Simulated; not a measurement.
**¹²¹Sb nuclear quadrupole resonance in InSb under strain**

Cell: a structure deposited in the COD, relaxed with PBE at fixed cell and then changed (z stretched by 2 %, ions relaxed).

```yaml
crystal:
  lattice:
    - [5.35700, 0.00000, 0.00000]
    - [0.00000, 5.71200, 0.00000]
    - [0.00000, 0.00000, 3.12426]
  atoms:
    - { symbol: In, position: [0.00000, 0.00000, 0.14243] }
    - { symbol: In, position: [0.50000, 0.50000, 0.85757] }
    - { symbol: Sb, position: [0.50000, 0.00000, 0.69715] }
    - { symbol: Sb, position: [0.00000, 0.50000, 0.30285] }
```

Atom numbers follow the list; atoms alike are taken as one site, whose name carries the number of the first.

All values are calculated (DFT, PBE, plane waves and PAW, scalar-relativistic, 420 eV cutoff, Γ-centred 9×8×15 k-points, Fermi–Dirac smearing 0.05 eV), not measured.

¹²¹Sb: I = 5/2, Q = -543.0 mb (year-2017 value). Static lattice, zero field.

(1) At which frequencies do the ¹²¹Sb NQR lines lie?

(2) And for Sb-123 (I = 7/2, Q = -692.0 mb) on Sb?

Results:

(1) For I = 5/2 and η = 0 the lines are 3|C_Q|/20 and twice that; η pulls their ratio below 2. At large η the states mix, and weaker lines appear at sums of the main ones; lines under 5 % of the strongest are left out.

| site | atoms | V_zz (10²¹ V/m²) | C_Q (MHz) | η | line frequencies (MHz) |
| --- | --- | --- | --- | --- | --- |
| Sb | 3, 4 | 11.80 | -155 | 0.84 | 36.7, 42.1, 78.8 |

(2) C_Q scales with Q to -198 MHz, with lines at 25.8, 33.1, 39.2 MHz.

The run finds no gap above 0.1 eV (a metal, or nearly one), so the gradients can move by 10 % or more with the k-mesh. Without spin–orbit coupling (the program notes it for In and Sb) the gradients can shift by some per cent, and by up to a factor of two, as the program warns. With these PAW files V_zz is typically within 2 to 3 % of all-electron values, but misses above 10 % occur on Sb. At this changed cell the PBE pressure is 11 GPa.

The run behind this (4 atoms in its input) needed 2.6 min (wall time) on one thread of Intel Xeon Platinum 8259CL (Skylake/Cascade Lake), with a peak memory of 0.92 GiB. Command: `dft run input.yaml --threads 1 --pin off --max-ram 3072MiB --backend cpu --events-out ev --progress --plain --runs-dir out`. The host was shared, so the time is rough. The program was a development build.
